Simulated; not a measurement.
Crystal: TePd.

```
Pd Te
1.0
     4.03477    0.00000    0.00000
    -2.01739    3.49422    0.00000
     0.00000    0.00000    3.93774
Pd Te
1 1
Direct
  0.00000 0.00000 0.00000
  0.66667 0.33333 0.50000
```

Measurements of this composition are mostly on another form, of space group No. 194.

| Property | Result |
| --- | --- |
| Program | unnamed code |
| Task | relaxation of cell and atoms |
| Functional | PBEsol0 |
| Potentials or basis | built-in PAW |
| Cutoff | 420 eV (not typed: the program's choice for these potentials) |
| k mesh | 4 × 4 × 4 |
| Occupations | fermi-dirac, width 0.05 eV |
| Spin | no spin polarisation |

At the start: volume 27.76 Å³/atom.

Task: Where does the relaxation end?

Result: It ends after 7 steps and the volume is 21.33 Å³/atom (-23.2 %); space group P-6m2 (No. 187, to 0.05 Å).

Step by step:
```tsv
step	energy change (eV)	largest force (eV/Å)	volume (Å³)
1	0.0000	0.0000	55.52
2	-0.5658	0.0000	49.45
3	-0.8827	0.0000	44.38
4	-0.9365	0.0000	41.82
5	-0.9420	0.0000	42.67
6	-0.9421	0.0000	42.66
7	-0.9337	0.0000	42.66
```

Final structure:
```
CELL_PARAMETERS angstrom
3.83626 0.00000 0.00000
-1.91813 3.32230 0.00000
0.00000 0.00000 3.34714
ATOMIC_POSITIONS crystal
Pd 0.00000 0.00000 0.00000
Te 0.66667 0.33333 0.50000
```

Caveat: the k mesh is coarse (spacing up to 0.45 Å⁻¹), so the values aren't converged, least of all with exact exchange; the volume moved by over 15 %; the plane-wave basis is chosen anew once the cell has moved, so the energies of steps on either side of that aren't comparable; the PAW data sets come from PBE, with cores solved anew for the run's functional, which leaves a small shift of forces and pressure.

Run time: the PBEsol0 cell relaxation behind this (2 atoms in its input) took 54 s (wall time) on one NVIDIA H100 GPU, with 2 threads of AMD EPYC 7R13 (Zen 3). The host was shared, so the time is rough. The program was a development build.
